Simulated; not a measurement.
An ordered 4-atom cell of LiLaO2 on the rocksalt lattice (R-3m), relaxed with r2SCAN in a plane-wave code. It is trigonal, R-3m (No. 166); a = 3.631 Å, c = 15.116 Å in the conventional setting, 14.38 Å³ an atom. Li has 6 O at 2.46 Å; La has 6 O at 2.43 Å; O has 3 La at 2.43 Å and 3 Li at 2.46 Å.

The axes x, y and z are those of this cell:
```
Li La O
1.0
     1.81552    1.04819    5.03883
    -1.81552    1.04819    5.03883
     0.00000   -2.09638    5.03883
Li La O
1 1 2
Direct
  0.00000 0.00000 0.00000
  0.50000 0.50000 0.50000
  0.24764 0.24764 0.24764
  0.75236 0.75236 0.75236
```

Unstrained: With PBE the valence top lies at L and the conduction bottom at F, 4.045 eV higher; the smallest vertical gap, at k = (1/4, -3/8, -3/8), is 4.372 eV. The r2SCAN gap is indirect, 4.485 eV (L to F), below the direct gap of 4.838 eV at k = (1/4, -3/8, -3/8). HSE06 gives an indirect gap of 5.384 eV, from L to F; the least direct gap is 5.812 eV at k = (1/4, -3/8, -3/8). Meshes: PBE 8×8×8, r2SCAN 8×8×8, HSE06 6×6×6. Strains are changes of length per length, and xy shears are angles. After each strain the atoms were relaxed again with r2SCAN in this cell and within any symmetry left, so distortions that break it or need a larger cell weren't tested; points keep the names that they have in the unstrained zone. The cell comes from a prototype generator: it can be a known phase or a hypothetical one. Spin polarisation is off.

Problem. Apply xy shear, engineering strain (angle) -2.41 %. How far does the gap move, against the unstrained cell?

Solution. PBE: the gap goes from 4.045 to 3.977 eV (-0.068 eV). r2SCAN: the gap goes from 4.485 to 4.414 eV (-0.071 eV). The r2SCAN energy rises by 1.2 meV an atom.

Problem. Estimate what isotropic +1.77 % on every length does to the gap.

Solution. PBE: the gap goes from 4.045 to 4.234 eV (+0.189 eV); the edges move from L → F to L → Γ. r2SCAN: the gap goes from 4.485 to 4.733 eV (+0.248 eV). HSE06: the gap goes from 5.384 to 5.635 eV (+0.250 eV); the edges move from L → F to L → Γ. The r2SCAN energy rises by 9.7 meV an atom.

Spin-orbit coupling is left out.

Coordinates of k points refer to the reciprocal vectors of the primitive cell of the runs.

Wall times with 4 atoms in the input: PBE single point (3 runs), 1.4 to 3.9 s each; r2SCAN single point (3 runs), 3 to 10 s each; HSE06 single point (2 runs), 1.7 to 2.1 min each. They ran on 4 threads of Arm Neoverse V1 (where recorded). Launch command of the longest: `dft run input.yaml --threads 4 --pin off --max-ram 4608MiB --backend cpu --events-out ev --progress --plain --runs-dir out`. This isn't a like-for-like benchmark. Some hosts were shared, so the times are rough. The program was a development build.
